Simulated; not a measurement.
Competing defect configurations in zincblende AlN, charge 0

Calculated with an electronic-structure code (density functional theory, PAW, plane waves); no spin–orbit coupling unless a column names it. Supercell Al32N32, charge 0, a = 8.755 Å, b = 8.755 Å, c = 8.755 Å, α = 90.00°, β = 90.00°, γ = 90.00°, the single k point (¼, ¼, ¼) without its symmetry partners. All starts hold the same atoms, so total energies compare directly. Each was relaxed with PBEsol in a fixed cell; other functionals are single points on PBEsol atoms.

Starts (places in fractions of the cell):
- start 1: Al started on a N site and N started on an Al site, 1.90 Å apart on the ideal sites at (0.625, 0.625, 0.625; 0.500, 0.500, 0.500)
- start 2: Al started on a N site and N started on an Al site, 3.63 Å apart on the ideal sites at (0.625, 0.625, 0.625; 0.000, 0.500, 0.500)

Problem. Which start is likely to end lowest, and by about how much?

Solution. PBEsol: start 1, by 0.34 eV over the next; HSE06: start 1, by 0.26 eV over the next.

| start | PBEsol energy above the lowest (eV) | HSE06 energy above the lowest (eV) | moment (μB; PBEsol, HSE06) | nearest atoms at the end (Å) |
| --- | --- | --- | --- | --- |
| start 1 | 0.00 | 0.00 | 0 (no spin) | N 1.73, N 1.86, N 1.88, Al 2.87 |
| start 2 | 0.34 | 0.26 | 0 (no spin) | N 1.76, N 1.88, N 1.88, N 1.89 |

The functionals agree on the lowest. By HSE06 the Boltzmann weight of the second against the lowest is about 0.05 at 1000 K, before site counts and vibrations. These cells hold the atoms of the perfect crystal, which lies lower still; ends that have partly healed gain by that. In start 1, start 2 an atom moved over 1.2 Å, so the end is another structure than the start's name says.

Nearest atoms count from the first placed atom, else from the first vacant site. Each end is a point of small forces, not tested as a minimum, and a lower structure may exist that no start reached.

Wall-clock times with 64 atoms in the input: HSE06 single point (2 runs), 91 s to 1.7 min each; PBEsol relaxation (2 runs), 86 s to 2.3 min each. They ran on 7 threads of Arm Neoverse V2. Launch command: `dft run in.yaml --threads 7 --pin off --max-ram 13300MiB --runs-dir r --events-out ev --progress --plain`. Each time covers all that its run computed. The hosts were shared with other jobs. The program was a development build.
